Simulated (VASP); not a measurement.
# CaTiO3 in VASP 6.6.1, single-point calculation

INCAR

```
ISMEAR = -1
PREC = Accurate
NSW = 0
EDIFF = 1E-7
ENCUT = 520
LCHARG = .FALSE.
SIGMA = 0.02
NBANDS = 28
LWAVE = .FALSE.
NELM = 51
LASPH = .TRUE.
GGA = QQ
IBRION = -1
LREAL = .FALSE.
ISIF = 2
```

KPOINTS

```
KPOINTS created by Atomic Simulation Environment
0
Gamma
6 6 6
0 0 0
```

POSCAR

```
Ca Ti O
 1.0000000000000000
     3.8520182937086798   -0.0000000000000000   -0.0000000000000000
    -0.0000000000000000    3.8520182937086798   -0.0000000000000000
    -0.0000000000000000   -0.0000000000000000    3.8520182937086798
 Ca  Ti  O
   1   1   3
Cartesian
  0.0000000000000000 -0.0000000000000000 -0.0000000000000000
  1.9260091468543399  1.9260091468543399  1.9260091468543399
  1.9260091468543399  1.9260091468543399 -0.0000000000000000
  1.9260091468543399 -0.0000000000000000  1.9260091468543399
 -0.0000000000000000  1.9260091468543399  1.9260091468543399
```

The recommended PBE PAW datasets give the neutral cell 40 valence electrons.

Command

```
mpirun -np 1 vasp_std
```

Standard output (part)

```
POSCAR found type information on POSCAR CaTiO
 POSCAR found :  3 types and       5 ions
|     EEEEEEE  RRRRRR   RRRRRR   OOOOOOO  RRRRRR      ###     ###     ###     |
|     E        R     R  R     R  O     O  R     R     ###     ###     ###     |
|     E        R     R  R     R  O     O  R     R     ###     ###     ###     |
|     EEEEE    RRRRRR   RRRRRR   O     O  RRRRRR       #       #       #      |
|     E        R    R   R    R   O     O  R    R      ###     ###     ###     |
|     EEEEEEE  R     R  R     R  OOOOOOO  R     R     ###     ###     ###     |
|     Error: One of the selected functionals does not exist.                  |
|       ---->  I REFUSE TO CONTINUE WITH THIS SICK JOB ... BYE!!! <----       |
```

VASP stopped before the first electronic step.

Q: What is wrong with this input?

A: Unknown functional word. VASP stopped before the first electronic step.

Timing: the VASP run behind this (5 atoms in its input) lasted 0.8 s of wall time on one MPI rank of Intel Xeon Platinum 8488C. The host was shared, so the time is rough.
